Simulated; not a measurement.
What a change of settings does to a run on InSb

The cell was built from the zincblende type and relaxed in the same program; it needn't be a known or the stable phase. The listed cell was then made from it by scaling, straining or moving an atom.

First run: DFT, PBE, all-electron LAPW, scalar-relativistic.

Command: `dft run input.yaml --threads 1 --pin off --max-ram 2048MiB --backend cpu --events-out ev --progress --plain --runs-dir out` The run took about 130 s on 1 thread of a shared machine.

```yaml
crystal:
  lattice:
    - [0.0, 3.3187520224, 3.3187520224]
    - [3.3187520224, 0.0, 3.3187520224]
    - [3.3187520224, 3.3187520224, 0.0]
  atoms:
    - { symbol: In, position: [0.0, 0.0, 0.0] }
    - { symbol: Sb, position: [0.25, 0.25, 0.2606531009] }
kpoints:
  mp_grid: { grid: [9, 9, 9] }
scf:
  occupations: { method: fermi_dirac, width: 0.05 }
hamiltonian:
  xc: pbe
  pseudopotentials: { kind: all_electron, lapw: { basis_error: 0.0005 } }
output:
  forces: true
  stress: true
  eigenvalues: true
```

Result: converged; pressure 0.00 GPa; largest force 0.294 eV/Å; gap on the k mesh 0.10 eV (the mesh can miss the band edges); 6 SCF iterations.

No spin–orbit coupling, which matters for the heavy atoms here.

A second run of a changed input logged this at its end:

```
        5.126215    4733.247394    -185.412570
     -185.412570    -185.412570    4741.423128
  P = ⅓ Tr σ = 4735.9726 GPa (47359.726 kbar)
--- Band table (eV; the first three rows and the last of 205) ---
  k-point 0: bands = ["-826.7474", "-714.2703", "-673.0165", "-673.0050", "-672.9915", "-574.8420", "-574.8238", "-574.8046", "-438.5879", "-438.5870", "-438.5779", "-438.5705", "-438.5695", "-358.4759", "-358.4721", "-358.4571", "-358.4470", "-358.4459", "-76.2706", "-50.3350", "-30.4778", "-30.1605", "-29.8760", "-10.0169", "-9.9589", "-9.8689", "34.1938", "34.2125", "37.1882", "37.3153", "37.4320", "47.8752", "50.2941", "50.3650", "50.4893", "54.5448", "54.5674", "80.6521", "80.9571", "81.1869", "84.9200", "89.2708", "92.6734", "92.7895", "93.0266", "94.0276", "94.5109", "94.8855"]
  k-point 1: bands = ["-826.7474", "-714.2703", "-673.0165", "-673.0050", "-672.9915", "-574.8420", "-574.8238", "-574.8046", "-438.5879", "-438.5870", "-438.5779", "-438.5705", "-438.5695", "-358.4759", "-358.4721", "-358.4571", "-358.4470", "-358.4459", "-76.2501", "-50.4421", "-30.3736", "-30.1857", "-29.8971", "-9.9723", "-9.8924", "-9.8064", "34.0389", "34.0456", "37.0933", "37.3951", "37.4614", "48.4874", "49.9959", "50.2248", "50.3268", "54.5841", "54.6007", "78.9596", "81.2002", "81.3507", "87.0670", "89.1312", "91.7423", "91.9091", "91.9450", "94.7799", "95.0455", "95.2870"]
  k-point 2: bands = ["-826.7474", "-714.2703", "-673.0165", "-673.0050", "-672.9915", "-574.8420", "-574.8238", "-574.8046", "-438.5879", "-438.5870", "-438.5779", "-438.5705", "-438.5695", "-358.4759", "-358.4721", "-358.4571", "-358.4470", "-358.4459", "-76.1977", "-50.7085", "-30.2491", "-30.1306", "-29.9368", "-9.8467", "-9.7243", "-9.6517", "33.8512", "33.8827", "36.2363", "37.4862", "37.4975", "48.9570", "50.0880", "50.1001", "50.8049", "54.6108", "54.6213", "76.4630", "82.0607", "82.0698", "82.8443", "90.2075", "90.3139", "92.6301", "95.3765", "95.6668", "95.7766", "96.1541"]
  k-point 204: bands = ["-826.7474", "-714.2703", "-673.0165", "-673.0050", "-672.9915", "-574.8420", "-574.8238", "-574.8046", "-438.5879", "-438.5870", "-438.5779", "-438.5705", "-438.5695", "-358.4759", "-358.4721", "-358.4571", "-358.4470", "-358.4459", "-76.1079", "-51.0854", "-30.6688", "-30.3847", "-29.2316", "-9.6905", "-9.4904", "-9.1897", "34.0784", "34.5368", "35.4510", "36.7820", "36.8812", "47.3520", "50.0056", "50.2706", "53.7706", "54.2638", "59.8784", "65.2127", "79.1998", "82.4955", "83.5363", "88.1767", "88.5416", "94.2332", "95.3371", "96.3192", "96.6790", "99.0053"]
```

**Question.** What was wrong with the input?

**Answer.** A lattice far too small, by this change (others could give a like log):
```diff
@@ -1,7 +1,7 @@
 crystal:
   lattice:
-    - [0.0, 3.3187520224, 3.3187520224]
-    - [3.3187520224, 0.0, 3.3187520224]
-    - [3.3187520224, 3.3187520224, 0.0]
+    - [0.0, 1.75620724, 1.75620724]
+    - [1.75620724, 0.0, 1.75620724]
+    - [1.75620724, 1.75620724, 0.0]
   atoms:
     - { symbol: In, position: [0.0, 0.0, 0.0] }
@@ -11,4 +11,5 @@
 scf:
   occupations: { method: fermi_dirac, width: 0.05 }
+  max_iter: 100
 hamiltonian:
   xc: pbe
```
